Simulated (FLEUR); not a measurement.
# Magnetic state of free-standing triangular Co monolayer, spacing 2.5 A from several starts

Does free-standing triangular Co monolayer, spacing 2.5 A prefer parallel or opposed moments?

Main program and level: FLEUR MaX-R8.1; PBE; all-electron FLAPW film, Dirac cores, scalar-relativistic bands.

### Step 1. The structure

The cell holds 1 atom: 1 Co. Cell: a = 2.500 Å, b = 2.500 Å, c = 14.000 Å, α = 90.0°, β = 90.0°, γ = 120.0°. Model lattice. Vacuum lies along c.

As a file:

```xyz
1
Lattice="2.5000 0.0000 0.0000 -1.2500 2.1651 0.0000 0.0000 0.0000 14.0000" Properties=species:S:1:pos:R:3
Co    0.0000    0.0000    7.0000
```

### Step 2. Order 1, typed as ferro +

The parallel start is the test of whether parallel moments hold.

inpgen writes inp.xml from crystal.txt; cutoffs, mixing, functional, smearing and local orbitals are then set in the file. The k list default-1 (kpts.xml, not shown) is a Γ-centred 12×12×1 mesh; where the ranks do not divide the number of points, some are split in two of half the weight.

Input file inp.xml:

```
<?xml version="1.0" encoding="UTF-8" standalone="no"?>
<fleurInput fleurInputVersion="0.39">
   <comment>
      Co
   </comment>
   <calculationSetup>
      <cutoffs Kmax="3.66" Gmax="11.0" GmaxXC="11.0" numbands="0"/>
      <scfLoop itmax="120" minDistance="0.00002" maxIterBroyd="15" imix="Anderson" alpha="0.03" precondParam="0.0" spinf="2.0" sdNocoIR="T"/>
      <coreElectrons ctail="T" frcor="F" kcrel="0" coretail_lmax="0"/>
      <xcFunctional name="pbe" relativisticCorrections="F"/>
      <magnetism jspins="2"/>
      <soc l_soc="F" theta="0.0" phi="0.0" spav="F"/>
      <expertModes spex="0" secvar="F"/>
      <geometryOptimization l_f="F" forcealpha="1.0" forcemix="BFGS" epsdisp="0.00001" epsforce="0.00001"/>
      <ldaU l_linMix="F" mixParam="0.05" spinf="1.0"/>
   </calculationSetup>
   <cell>
      <bzIntegration valenceElectrons="17.0" mode="hist" fermiSmearingEnergy="0.00293995">
         <kPointListSelection listName="default-1"/>
         <xi:include xmlns:xi="http://www.w3.org/2001/XInclude" href="kpts.xml"> </xi:include>
      </bzIntegration>
      <xi:include xmlns:xi="http://www.w3.org/2001/XInclude" href="sym.xml"> </xi:include>
      <filmLattice scale="1.0" dVac="5.28" dTilda="7.78">
         <bravaisMatrixFilm>
            <row-1>    4.7243158466893354    -0.0000001241928009</row-1>
            <row-2>   -2.3621578157909053     4.0913776008342477</row-2>
         </bravaisMatrixFilm>
         <vacuumEnergyParameters vacuum="1" spinUp="-.25" spinDown="-.25"/>
      </filmLattice>
   </cell>
   <atomSpecies>
      <species name="Cobalt (Co2.000" element="Co" atomicNumber="27">
         <mtSphere radius="2.24" gridPoints="741" logIncrement="0.016"/>
         <atomicCutoffs lmax="8" lnonsphr="6"/>
         <electronConfig flipSpins="F">
            <coreConfig>(1s1/2) (2s1/2) (2p1/2) (2p3/2)</coreConfig>
            <valenceConfig>(3s1/2) (3p1/2) (3p3/2) (4s1/2) (3d3/2) (3d5/2)</valenceConfig>
            <stateOccupation state="(3d3/2)" spinUp="1.5" spinDown="1.3"/>
            <stateOccupation state="(3d5/2)" spinUp="3.0" spinDown="1.2"/>
         </electronConfig>
         <energyParameters s="4" p="4" d="3" f="4"/>
         <lo type="SCLO" l="0" n="3" eDeriv="0"/>
         <lo type="SCLO" l="1" n="3" eDeriv="0"/>
      </species>
   </atomSpecies>
   <atomGroups>
      <atomGroup species="Cobalt (Co2.000">
         <filmPos label="                   1">.0000000000 .0000000000 .0000000000</filmPos>
         <force calculate="T" relaxXYZ="TTT"/>
      </atomGroup>
   </atomGroups>
   <output dos="F" band="F" slice="F">
      <bandDOS minEnergy="-.5*Htr" maxEnergy="0.5*Htr" sigma="0.015" storeEVData="T"/>
      <plotting iplot="0" polar="F">
         <plot TwoD="T" vec1="  1.0  0.0  0.0" vec2="  0.0  1.0  0.0" vec3="  0.0  0.0  1.0" zero="  0.0  0.0 -0.5" file="plot"/>
      </plotting>
      <moessbauerParams electricFieldGradient="F" isomerShift="F" coreHyperfine="F" valenceHyperfine="F"/>
   </output>
</fleurInput>
```

Input file crystal.txt:

```
Co
&input film=T cartesian=F /
2.50000028321  -0.00000006572  0.00000000000
-1.25000008469  2.16506378759  0.00000000000
0.00000000000  0.00000000000  1.00000000000
1.8897261246
1.0 1.0 1.0

1
27 0.00000000000  0.00000000000  0.00000000000 : 2.000

&kpt div1=12 div2=12 div3=1 gamma=T /
```

On the command line:

```bash
OMP_NUM_THREADS=1 inpgen -f crystal.txt > inpgen.log  # inp.xml is then edited as shown
OMP_NUM_THREADS=1 mpirun -n 2 fleur_MPI > fleur.log
```

Output:

```text
Welcome to FLEUR        (www.flapw.de)
      MaX-Release 8.1          (www.max-centre.eu)

 ========== k-point set info ==========
 Selected k-point list: default-1
 k-point list type: mesh
 0 x 0 x 0
 Number of k points: 20

 ------------Calculation Setup---------------------------
 Number of MPI-tasks      :            2
 Number of PE/node        :            2
 Number of OMP-threads    :            1
 k-points in parallel     :            2
 pe's per k-point         :            1
 No of k-point loops      :           10
 Eigenvalue solver        :       lapack
 Number of basis functions:          141
 Approximate size of matrices (H+S) per k-point:         0.000 GB
 --------------------------------------------------------
 Iteration:     1   Distance:      14.66525704 me/bohr^3
 Iteration:     2   Distance:      12.70354910 me/bohr^3
 Iteration:     3   Distance:       7.17651426 me/bohr^3
 Iteration:     4   Distance:      10.58970567 me/bohr^3
 Iteration:     5   Distance:       3.79217053 me/bohr^3
 Iteration:     6   Distance:       3.54233235 me/bohr^3
 Iteration:     7   Distance:       1.64429201 me/bohr^3
 Iteration:     8   Distance:       2.48749145 me/bohr^3
 Iteration:     9   Distance:       2.47549954 me/bohr^3
 Iteration:    10   Distance:       0.40272304 me/bohr^3
 Iteration:    11   Distance:       0.41183335 me/bohr^3
 Iteration:    12   Distance:       0.09303604 me/bohr^3
 Iteration:    13   Distance:       0.08748091 me/bohr^3
 Iteration:    14   Distance:       0.04208068 me/bohr^3
 Iteration:    15   Distance:       0.04204126 me/bohr^3
 Iteration:    16   Distance:       0.04115622 me/bohr^3
 Iteration:    17   Distance:       0.01765436 me/bohr^3
 Iteration:    18   Distance:       0.01399125 me/bohr^3
 Iteration:    19   Distance:       0.00619954 me/bohr^3
 Iteration:    20   Distance:       0.00712333 me/bohr^3
 Iteration:    21   Distance:       0.00469819 me/bohr^3
 Iteration:    22   Distance:       0.00068377 me/bohr^3
 Iteration:    23   Distance:       0.00043546 me/bohr^3
 Iteration:    24   Distance:       0.00013817 me/bohr^3
 Iteration:    25   Distance:       0.00024884 me/bohr^3
 Iteration:    26   Distance:       0.00001186 me/bohr^3

 ********************************************************************
 Run finished successfully
 Stop message:
   all done
 ********************************************************************

--- out.xml (last complete iteration) ---
<iteration numberForCurrentRun="   26" overallNumber="   26">
         <energyParameters units="Htr">
            <atomicEP atomType="1" spin="1" branch="4s" branchLowest="-3.71" branchHighest="1.37" value="-0.2994790575"/>
            <atomicEP atomType="1" spin="1" branch="4p" branchLowest="-2.35" branchHighest="1.97" value="-0.1585117523"/>
            <atomicEP atomType="1" spin="1" branch="3d" branchLowest="-9.99" branchHighest="-0.15" value="-0.2685758492"/>
            <atomicEP atomType="1" spin="1" branch="4f" branchLowest="-9.99" branchHighest="3.17" value="0.1611195316"/>
            <loAtomicEP atomType="1" spin="1" branch="3s" branchLowest="-32.96" branchHighest="-3.71" value="-3.7139219434"/>
            <loAtomicEP atomType="1" spin="1" branch="3p" branchLowest="-28.21" branchHighest="-2.35" value="-2.3642965458"/>
            <vacuumEP vacuum="1" spin="1" vzIR="-0.2673339533" vzInf="0.0000000000" value="-0.2500000000"/>
            <atomicEP atomType="1" spin="2" branch="4s" branchLowest="-3.62" branchHighest="1.42" value="-0.2940315351"/>
            <atomicEP atomType="1" spin="2" branch="4p" branchLowest="-2.26" branchHighest="2.03" value="-0.1574407933"/>
            <atomicEP atomType="1" spin="2" branch="3d" branchLowest="-9.99" branchHighest="-0.07" value="-0.2037649606"/>
            <atomicEP atomType="1" spin="2" branch="4f" branchLowest="-9.99" branchHighest="3.23" value="0.1591167756"/>
            <loAtomicEP atomType="1" spin="2" branch="3s" branchLowest="-32.92" branchHighest="-3.62" value="-3.6297076507"/>
            <loAtomicEP atomType="1" spin="2" branch="3p" branchLowest="-28.18" branchHighest="-2.26" value="-2.2821546958"/>
            <vacuumEP vacuum="1" spin="2" vzIR="-0.2776023865" vzInf="0.0000000000" value="-0.2500000000"/>
         </energyParameters>
         <bandgap value="0.0117846140" units="eV"/>
         <sumValenceSingleParticleEnergies value="-23.5729701363" units="Htr"/>
         <FermiEnergy value="-0.1830141564" units="Htr"/>
         <valenceDensity>
            <mtCharges spin="1">
               <mtCharge atomType="1" total="8.7932914" s="1.1976232" p="3.0863472" d="4.5016636" f="0.0057461"/>
            </mtCharges>
            <mtCharges spin="2">
               <mtCharge atomType="1" total="6.8543691" s="1.1963842" p="3.1183592" d="2.5322204" f="0.0057388"/>
            </mtCharges>
            <spinDependentCharge spin="1" total="9.4238243" interstitial="0.5402667" mtSpheres="8.7932914" vacuum1="0.0451331"/>
            <spinDependentCharge spin="2" total="7.5761759" interstitial="0.6039577" mtSpheres="6.8543691" vacuum1="0.0589245"/>
            <totalCharge value="17.0000002297"/>
         </valenceDensity>
         <coreStates atomType="     1" atomicNumber=" 27" spin="1" kinEnergy="    624.7484503425" eigValSum="   -396.4958763946" lostElectrons=" 0.000000">
            <state n="1" l="0" j="0.5" energy="-278.8964446184" weight="1.0000000000"/>
            <state n="2" l="0" j="0.5" energy="-32.9583552074" weight="1.0000000000"/>
            <state n="2" l="1" j="0.5" energy="-28.5766037896" weight="1.0000000000"/>
            <state n="2" l="1" j="1.5" energy="-28.0322363896" weight="2.0000000000"/>
         </coreStates>
         <coreStates atomType="     1" atomicNumber=" 27" spin="2" kinEnergy="    625.1450821801" eigValSum="   -396.3672445464" lostElectrons=" 0.000000">
            <state n="1" l="0" j="0.5" energy="-278.8967345927" weight="1.0000000000"/>
            <state n="2" l="0" j="0.5" energy="-32.9187800135" weight="1.0000000000"/>
            <state n="2" l="1" j="0.5" energy="-28.5474381489" weight="1.0000000000"/>
            <state n="2" l="1" j="1.5" energy="-28.0021458956" weight="2.0000000000"/>
         </coreStates>
         <allElectronCharges>
            <spinDependentCharge spin="1" total="14.4238243" interstitial="0.5402667" mtSpheres="13.7932914" vacuum1="0.0451331"/>
            <spinDependentCharge spin="2" total="12.5761759" interstitial="0.6039577" mtSpheres="11.8543691" vacuum1="0.0589245"/>
            <totalCharge value="27.0000002301"/>
         </allElectronCharges>
         <magneticMomentsInMTSpheres units="muBohr">
            <globalMagMoment atomType="1" vec="0.00000   0.00000   1.93892"/>
            <localMagMoment atomType="1" vec="0.00000   0.00000   1.93892"/>
         </magneticMomentsInMTSpheres>
         <moessbauerParams unitsHFF="kG" unitsIS="e/bohr^3" unitsEFG="Htr/bohr^2">
         </moessbauerParams>
         <totalEnergy value="    -1393.4185979655" units="Htr">
            <sumOfEigenvalues value="     -816.4360910773">
               <coreElectrons value="-792.8631209410"/>
               <valenceElectrons value="-23.5729701363"/>
            </sumOfEigenvalues>
            <densityCoulombPotentialIntegral value="-2152.9625079724"/>
            <densityEffectivePotentialIntegral value="-2230.3687776094"/>
            <chargeDenXCDenIntegral value="-59.6156309266"/>
            <FockExchangeEnergyValence value="0.0000000000"/>
            <FockExchangeEnergyCore value="0.0000000000"/>
            <atomTypeDependentContributions atomType="1">
               <electronNucleiInteractionDifferentMTs value="1665.7906096384"/>
               <MadelungTerm value="-5.4637899465"/>
            </atomTypeDependentContributions>
            <tkbTimesEntropy value="0.0015411288"/>
            <freeEnergy value="-1393.4201390943"/>
            <extrapolationTo0K value="-1393.4193685299"/>
         </totalEnergy>
         <densityConvergence units="me/bohr^3">
            <chargeDensity spin="1" distance="0.0000029856"/>
            <chargeDensity spin="2" distance="0.0000111019"/>
            <overallChargeDensity distance="0.0000118570"/>
            <spinDensity distance="0.0000111239"/>
         </densityConvergence>
      </iteration>
```

Run time: 23 s. Hardware: 2 MPI ranks of Arm Neoverse N1, shared host; peak memory 0.11 GiB; 46 s of CPU time.

Numbers from this step:

* free energy: -37916.8936 eV
* program's band gap on this mesh (in a metal only a level spacing): 0.01178 eV
* magnetization: 1.848 μB
* final state: ferromagnetic
* largest moment: 1.939 μB

After 26 cycles the largest moment stands at 1.94 μB.

### Step 3. Order 2, typed as antiferro q=(0,1/2,0) +-

Reversing part of the moments tests the sign of the couplings between them.

This order needs a doubled cell of 2 atoms. The mesh is halved along the doubled vector, so that both cells sample the same points. The k list default-1 (kpts.xml, not shown) is a Γ-centred 12×6×1 mesh.

Changes to inp.xml since step 2:

```diff
@@ -17,3 +17,3 @@
    <cell>
-      <bzIntegration valenceElectrons="17.0" mode="hist" fermiSmearingEnergy="0.00293995">
+      <bzIntegration valenceElectrons="34.0" mode="hist" fermiSmearingEnergy="0.00293995">
          <kPointListSelection listName="default-1"/>
@@ -24,4 +24,4 @@
          <bravaisMatrixFilm>
-            <row-1>    4.7243158466893354    -0.0000001241928009</row-1>
-            <row-2>   -2.3621578157909053     4.0913776008342477</row-2>
+            <row-1>    4.7243153114999998     0.0000000000000000</row-1>
+            <row-2>   -4.7243153114999998     8.1827560044619485</row-2>
          </bravaisMatrixFilm>
@@ -44,2 +44,15 @@
       </species>
+      <species name="Cobalt (Co-2.000" element="Co" atomicNumber="27">
+         <mtSphere radius="2.24" gridPoints="741" logIncrement="0.016"/>
+         <atomicCutoffs lmax="8" lnonsphr="6"/>
+         <electronConfig flipSpins="F">
+            <coreConfig>(1s1/2) (2s1/2) (2p1/2) (2p3/2)</coreConfig>
+            <valenceConfig>(3s1/2) (3p1/2) (3p3/2) (4s1/2) (3d3/2) (3d5/2)</valenceConfig>
+            <stateOccupation state="(3d3/2)" spinUp="1.3" spinDown="1.5"/>
+            <stateOccupation state="(3d5/2)" spinUp="1.2" spinDown="3.0"/>
+         </electronConfig>
+         <energyParameters s="4" p="4" d="3" f="4"/>
+         <lo type="SCLO" l="0" n="3" eDeriv="0"/>
+         <lo type="SCLO" l="1" n="3" eDeriv="0"/>
+      </species>
    </atomSpecies>
@@ -48,2 +61,6 @@
          <filmPos label="                   1">.0000000000 .0000000000 .0000000000</filmPos>
+         <force calculate="T" relaxXYZ="TTT"/>
+      </atomGroup>
+      <atomGroup species="Cobalt (Co-2.000">
+         <filmPos label="                   2">.0000000000 1.000/2.000 .0000000000</filmPos>
          <force calculate="T" relaxXYZ="TTT"/>
```

Input file crystal.txt:

```
Co
&input film=T cartesian=F /
2.50000000000  0.00000000000  0.00000000000
-2.50000000000  4.33012800000  0.00000000000
0.00000000000  0.00000000000  1.00000000000
1.8897261246
1.0 1.0 1.0

2
27 0.00000000000  0.00000000000  0.00000000000 : 2.000
27 0.00000000000  0.50000000000  0.00000000000 : -2.000

&kpt div1=12 div2=6 div3=1 gamma=T /
```

Output:

```text
[banner, memory and clock lines left out]
Welcome to FLEUR        (www.flapw.de)
      MaX-Release 8.1          (www.max-centre.eu)

 ========== k-point set info ==========
 Selected k-point list: default-1
 k-point list type: mesh
 12 x 6 x 1
 Number of k points: 38

 [... set-up left out ...]
 Iteration:     1   Distance:      17.06113629 me/bohr^3
 Iteration:     2   Distance:      14.78863301 me/bohr^3
 Iteration:     3   Distance:       8.42114660 me/bohr^3
 Iteration:     4   Distance:       7.46295861 me/bohr^3
 Iteration:     5   Distance:       3.74590659 me/bohr^3
 Iteration:     6   Distance:       3.68375589 me/bohr^3
 Iteration:     7   Distance:       5.33329953 me/bohr^3
 Iteration:     8   Distance:       3.00523927 me/bohr^3
[... lines left out ...]
[... 100 iterations left out ...]
[... lines left out ...]
 Iteration:   115   Distance:       0.00030301 me/bohr^3
 Iteration:   116   Distance:       0.00029695 me/bohr^3
 Iteration:   117   Distance:       0.00025503 me/bohr^3
 Iteration:   118   Distance:       0.00031200 me/bohr^3
 Iteration:   119   Distance:       0.00032900 me/bohr^3
 Iteration:   120   Distance:       0.00033153 me/bohr^3

 ********************************************************************
 Run finished successfully
 Stop message:
   all done
 ********************************************************************

--- out.xml (last complete iteration) ---
<iteration numberForCurrentRun="  120" overallNumber="  120">
         [... left out ...]
         <bandgap value="0.0000000002" units="eV"/>
         <sumValenceSingleParticleEnergies value="-47.0901634972" units="Htr"/>
         <FermiEnergy value="-0.1864116310" units="Htr"/>
         [... left out ...]
         <magneticMomentsInMTSpheres units="muBohr">
            <globalMagMoment atomType="1" vec="0.00000   0.00000   1.70717"/>
            <globalMagMoment atomType="2" vec="0.00000   0.00000  -1.70717"/>
         </magneticMomentsInMTSpheres>
         [... left out ...]
         <totalEnergy value="    -2786.8138324823" units="Htr">
            <sumOfEigenvalues value="    -1632.8111860469">
               <coreElectrons value="-1585.7210225497"/>
               <valenceElectrons value="-47.0901634972"/>
            </sumOfEigenvalues>
         [... left out ...]
            <freeEnergy value="-2786.8199245868"/>
            <extrapolationTo0K value="-2786.8168785346"/>
         </totalEnergy>
         <densityConvergence units="me/bohr^3">
            <chargeDensity spin="1" distance="0.0002031036"/>
            <chargeDensity spin="2" distance="0.0002368207"/>
            <overallChargeDensity distance="0.0003315312"/>
            <spinDensity distance="0.0002911311"/>
         </densityConvergence>
      </iteration>
```

Wall time 5.9 min (2 MPI ranks); peak memory 0.25 GiB.

The run stopped without converging, so none of its numbers is a property of the system.

After 120 cycles the density distance stands at 3.3e-4 me/bohr³, above the threshold of 2e-05.

(Continued in part 2 of 2.)

[Logs and program files are shortened in this print: banners, set-up blocks, solver, clock and traceback lines can be left out without a mark of their own.]

[Logs are printed without paths, hosts, clocks, repeated set-up lines and the standing remarks that a program may print on its own settings, such as how far it seeks lower states.]

[Hosts, paths, dates, database ids (printed as entryN), source tags and the programs' standing remarks are cut or masked in the printed files.]

[Where a cell is said to come from a database of computed structures, the database is the Materials Project.]
